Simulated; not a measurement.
# CdSe under strain: Field gradients at the nuclei

The cell is a COD entry, relaxed with PBE at fixed cell and then changed (z stretched by 1 %, ions relaxed).

```
CELL_PARAMETERS angstrom
4.29900 0.00000 0.00000
-2.14950 3.72304 0.00000
0.00000 0.00000 7.08010
ATOMIC_POSITIONS crystal
Cd 0.33333 0.66667 0.00161
Cd 0.66667 0.33333 0.50161
Se 0.33333 0.66667 0.37518
Se 0.66667 0.33333 0.87518
```

Sites (sets of like atoms) are named by element and the number of their first atom in this list.

The numbers come from a DFT calculation (PBE, plane waves and PAW, scalar-relativistic, 420 eV cutoff, Γ-centred 12×12×6 k-points, Fermi–Dirac smearing 0.02 eV).

Conventions: |V_zz| ≥ |V_yy| ≥ |V_xx|, η = (V_xx − V_yy)/V_zz, C_Q = eQV_zz/h. Directions are in the Cartesian axes of the cell vectors above, for the atom listed; none is given where the gradient is under 0.02 or η is above 0.95.

```json
{"site": "Cd", "first atom": "1", "first shell": "4 Se at 2.64 Å", "V_zz (10²¹ V/m²)": "0.13", "η": "0.00", "direction of V_zz (x, y, z)": "0.00 0.00 1.00"}
{"site": "Se", "first atom": "3", "first shell": "4 Cd at 2.64 Å", "V_zz (10²¹ V/m²)": "0.85", "η": "0.00", "direction of V_zz (x, y, z)": "0.00 0.00 1.00"}
```

An axis of threefold or higher order runs through Cd and Se, so V_zz lies along it and η is zero.

Without spin–orbit coupling (the program notes it for Cd) the gradients can shift by some per cent, and by up to a factor of two, as the program warns.

The relaxation (2 steps) took 43 s of wall time (41 s of CPU time) and 0.68 GiB at its peak, on 1 thread of Intel Xeon Platinum 8375C CPU @ 2.90GHz (Ice Lake) (x86_64; 16 cores open to the job, memory cap 3.0 GiB, no GPU), a shared host with a load of 0.3 a core.
